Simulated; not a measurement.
Level of theory: DFT PBE, scalar-relativistic, plane waves, PAW. Settings: cutoff 420 eV, Γ-centred meshes spaced at most about 0.3 Å⁻¹, and about 0.25 Å⁻¹ or finer for metals (2π included), Gaussian smearing. No spin polarisation in the final relaxations.

Temperature and zero-point effects are left out. All come from trial cells, and lower structures may exist.

Question: These unrelaxed guesses for Zn₄SO₃ are each relaxed within their symmetry. Order them by the energy at which they end, lowest first.
A.

```
Zn S O
1.0
     4.78315    0.00000    0.00000
     0.00000    4.78315    0.00000
     0.00000    0.00000    4.78315
Zn S O
4 1 3
Direct
  0.75000 0.75000 0.75000
  0.75000 0.25000 0.25000
  0.25000 0.75000 0.25000
  0.25000 0.25000 0.75000
  0.50000 0.50000 0.50000
  0.00000 0.00000 0.50000
  0.00000 0.50000 0.00000
  0.50000 0.00000 0.00000
```

B.

```
Zn S O
1.0
     3.38220    0.00000    0.00000
     0.00000    3.38220    0.00000
     0.00000    0.00000    9.56630
Zn S O
4 1 3
Direct
  0.00000 0.00000 0.75000
  0.50000 0.50000 0.00000
  0.00000 0.00000 0.25000
  0.50000 0.50000 0.50000
  0.00000 0.00000 0.50000
  0.00000 0.00000 0.00000
  0.50000 0.50000 0.25000
  0.50000 0.50000 0.75000
```

C.

```
Zn S O
1.0
     3.38220    0.00000    0.00000
     0.00000    3.38220    0.00000
     0.00000    0.00000    9.56630
Zn S O
4 1 3
Direct
  0.50000 0.00000 0.62500
  0.00000 0.50000 0.87500
  0.50000 0.00000 0.12500
  0.00000 0.50000 0.37500
  0.50000 0.50000 0.00000
  0.00000 0.00000 0.75000
  0.00000 0.00000 0.25000
  0.50000 0.50000 0.50000
```

Answer: C (ends in P-4m2, 0 meV/atom), A (ends in P-43m, 10 meV/atom), B (ends in P4/mmm, 246 meV/atom).

Cells relaxed within their symmetry can be saddle points. Some structure types and database cells were kept out of the candidates from the start, so a known form may be missing.

Cost: 3 of the runs behind this (PBE cell relaxation; inputs of 8 atoms) took 58 s to 4.6 min of wall time each, on one thread of Arm Neoverse V2. Launch command: `dft run input.yaml --threads 1 --pin off --max-ram 2560MiB --backend cpu --events-out ev --progress --plain --runs-dir out`. The hosts were shared, so the times are rough. The program was a development build.
